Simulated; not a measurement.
Is this LiNbO₂ structure a true minimum?

It was reached by relaxing an invented guess, and it needn't be the stable form of this composition.

All numbers below come from an electronic-structure code, DFT PBE, scalar-relativistic, plane waves, PAW. Settings: cutoff 420 eV, Γ-centred mesh 12×12×4 on the computed 8-atom cell, Gaussian smearing of 0.02 eV; no spin polarisation.

The cell below (8 atoms, space group P6_3/mmc (No. 194)) is relaxed within its symmetry.

```
Li Nb O
1.0
     2.90407    0.00000    0.00000
    -1.45203    2.51499    0.00000
     0.00000    0.00000   10.88219
Li Nb O
2 2 4
Cartesian
  0.0000 0.0000 0.0000
  0.0000 0.0000 5.4411
  0.0000 0.0000 2.7205
  0.0000 0.0000 8.1616
  0.0000 1.6767 4.0632
  0.0000 1.6767 1.3779
  1.4520 0.8383 6.8190
  1.4520 0.8383 9.5043
```

For the test it was strained at random (σ = 1.5 % a component), the atoms were moved at random (σ = 0.15 Å), and all was relaxed again on a coarse 6×6×2 mesh (in the run’s order of axes) with 0.10 eV smearing, with no symmetry imposed.

Task: Is the structure stable against such a distortion?

Result: It returns, within 1 meV/atom of the unmoved cell on that mesh and with the same symmetry when read at 0.1 Å (C2 at 0.01 Å, so small strains and shifts remain). No instability shows in this cell; modes of other wave vectors, which need another repeat, aren't tested.

Wall-clock times with 8 atoms in the input, where recorded: PBE single point, 0.71 s; PBE cell relaxation (2 runs), 15 to 26 s each. They ran on one thread of AMD EPYC 9R45 (Zen 5). The times give a sense of scale, and aren't a controlled comparison. The hosts were shared with other jobs. The program was a development build.
